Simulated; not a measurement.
## ZnCd$_{5}$O$_{6}$: computed properties

Theory: DFT PBE, scalar-relativistic, plane waves, PAW.

Plane waves to 420 eV, a k mesh through Γ of 10×10×4 on the computed 12-atom cell and Gaussian smearing (0.10 eV); no spin polarisation.

The structure is relaxed at this level of theory with its symmetry kept, and needn't be the ground state of this composition.

Space group P-4m2 (No. 115). a = 3.552 Å, b = 3.552 Å, c = 15.254 Å, α = 90.00°, β = 90.00°, γ = 90.00°
```
atom  site  symmetry       x       y       z
  Zn    1b      -4m2  0.5000  0.5000  0.0000
  Cd    2e      2mm.  0.0000  0.0000  0.8484
  Cd    2f      2mm.  0.5000  0.5000  0.3259
  Cd    1d      -4m2  0.0000  0.0000  0.5000
   O    2g      2mm.  0.5000  0.0000  0.0644
   O    2g      2mm.  0.0000  0.5000  0.2387
   O    2g      2mm.  0.5000  0.0000  0.4129
```

```json
{
 "Space group": "P-4m2 (No. 115)",
 "Volume per atom": "16.04 Å³",
 "Formation energy from the elements' standard states (uncorrected)": "-1.054 eV/atom",
 "Kohn–Sham band gap": "zero, with almost no states at the Fermi level",
 "Density of states at the Fermi level": "0.0 states/eV per cell",
 "Orbital (Löwdin) character within 0.5 eV of the Fermi level": "O 2p 83 %, Cd 4d 10 %"
}
```

The cell was found from a structure generator's guess, not taken from experiment. Löwdin shares on free-atom orbitals overweight diffuse shells.

Wall times with 12 atoms in the input, where recorded: PBE cell relaxation, 8.8 min; PBE single point, 11 min. They ran on one thread of AMD EPYC (Zen 3). Launch command: `dft run input.yaml --threads 1 --pin off --max-ram 2560MiB --backend cpu --events-out ev --progress --plain --runs-dir out`. Each time covers all that its run computed. The hosts were shared with other jobs. The program was a development build.
